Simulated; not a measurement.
Level of theory: DFT PBE, scalar-relativistic, plane waves, PAW. All cells share a 420 eV cutoff and Γ-centred k meshes spaced at most about 0.3 Å⁻¹ (about 0.25 or finer for metals, 2π included). Spin is collinear.

Temperature and zero-point effects are left out.

Question: Which of these relaxed structures of Cs₄Al₃Os is the lowest in energy?
A.
(parallel moments up to 0.7 μB)
```xyz
8
Lattice="4.6437 0.0000 0.0000 0.0000 6.0788 0.0000 0.0000 0.0000 12.6535" Properties=species:S:1:pos:R:3 pbc="T T T"
Cs    2.3219    3.0394   10.4992
Cs    2.3219    0.0000    4.6481
Cs    0.0000    0.0000    8.1837
Cs    0.0000    3.0394    1.9952
Al    2.3219    0.0000    0.4743
Al    0.0000    0.0000   12.1660
Al    0.0000    3.0394    5.9886
Os    2.3219    3.0394    6.6589
```

B.
(parallel moments up to 0.8 μB)
```xyz
8
Lattice="6.6999 0.0000 0.0000 -3.3500 5.8023 0.0000 0.0000 0.0000 9.7934" Properties=species:S:1:pos:R:3 pbc="T T T"
Cs    0.0000    3.8682    0.0000
Cs    3.3500    1.9341    0.0000
Cs    0.0000    3.8682    4.8967
Cs    3.3500    1.9341    4.8967
Al    0.0000    0.0000    7.3999
Al    0.0000    0.0000    2.3935
Al    0.0000    0.0000    4.8967
Os    0.0000    0.0000    0.0000
```

Answer: A. The other, B, lies 85 meV/atom higher. Forms: A Pmm2; B P6/mmm. Counting all near atoms (those within 1.25 times the shortest distance at each site; a plus sign parts nearer from farther groups; a slash parts the counts of unlike sites): A has Cs 2+7/15/7+8, Al 2, Os 2; B has Cs 6+6, Al 2, Os 2. Both come from invented guesses. Even the lowest of the cells shown lies +0.54 eV/atom against the elements.

These runs have no spin–orbit coupling, which can matter for Os. The magnetic state reached may not be the lowest. Cells relaxed within their symmetry can be saddle points. Some structure types and database cells were kept out of the candidates from the start, so a known form may be missing.
